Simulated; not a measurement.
Theory: DFT PBE, scalar-relativistic, plane waves, PAW. Settings: cutoff 420 eV, Γ-centred meshes spaced at most about 0.3 Å⁻¹, and about 0.25 Å⁻¹ or finer for metals (2π included), Gaussian smearing. No spin polarisation.

These are static total energies at zero pressure.

Compare these two cells of Ga2SbP3, each relaxed at this level.

A.

```xyz
6
Lattice="3.4668 0.0000 0.0000 0.0000 3.4668 0.0000 0.0000 0.0000 9.0674" Properties=species:S:1:pos:R:3 pbc="T T T"
Ga    1.7334    1.7334    7.6022
Ga    1.7334    1.7334    1.4652
Sb    1.7334    1.7334    4.5337
P     0.0000    0.0000    0.0000
P     0.0000    0.0000    6.5524
P     0.0000    0.0000    2.5150
```

B.

```xyz
12
Lattice="5.3459 0.0000 0.0000 -2.6729 4.6297 0.0000 0.0000 0.0000 11.1364" Properties=species:S:1:pos:R:3 pbc="T T T"
Ga    2.6729    1.5432    0.2924
Ga    0.0000    3.0865   10.8441
Ga    0.0000    3.0865    5.8606
Ga    2.6729    1.5432    5.2759
Sb    0.0000    0.0000    0.0000
Sb    0.0000    0.0000    5.5682
P     0.0000    1.8039    8.3523
P     1.1107    3.7277    8.3523
P    -1.1107    3.7277    8.3523
P     2.6729    2.8258    2.7841
P     1.5622    0.9019    2.7841
P     3.7837    0.9019    2.7841
```

Task: Which is lower in energy, and by how much?

Result: B is lower, by 92 meV/atom. A has space group P4/mmm (No. 123), 18.2 Å³/atom and no gap on its mesh; B has space group P6_3/mmc (No. 194), 23.0 Å³/atom and no gap. Counting P or Sb atoms around Ga (for each partner element, those within 1.25 times its shortest distance or 1.15 times the sum of covalent radii, where it is the nearest in units of that sum or under 1.3; the shortest distance is added where it is long for a bond), A has Ga 9 and B has Ga 6 from 2.8 Å. B holds P–P units of three or more atoms (shortest 2.22 Å); in A the shortest P–P distance is 2.52 Å, near bonding range too. The lower one is the more open, so pressure narrows the difference. Even the lower one lies +0.25 eV/atom against the reference forms of the elements (uncorrected), so neither is stable at this level. In A, around Ga lie 4 P at 2.67 Å, 4 P at 2.86 Å, 1 Ga at 2.93 Å, 1 Sb at 3.07 Å and 4 Ga at 3.47 Å; Sb has 2 Ga at 3.07 Å, 8 P at 3.18 Å and 4 Sb at 3.47 Å; P on a site of symmetry 4/mmm is surrounded by 2 P at 2.52 Å and 8 Ga at 2.86 Å; 1 more site not described. In B, Ga has 3 P at 2.80 Å, 3 Sb at 3.10 Å and 3 Ga at 3.14 Å; around Sb lie 6 Ga at 3.10 Å and 6 P at 3.32 Å; P has 2 P at 2.22 Å, 2 Ga at 2.80 Å, 2 P at 3.12 Å and 2 Sb at 3.32 Å. Both come from invented guesses.

Spin–orbit coupling, which can matter for Sb, is left out. Cells relaxed within their symmetry can be saddle points.
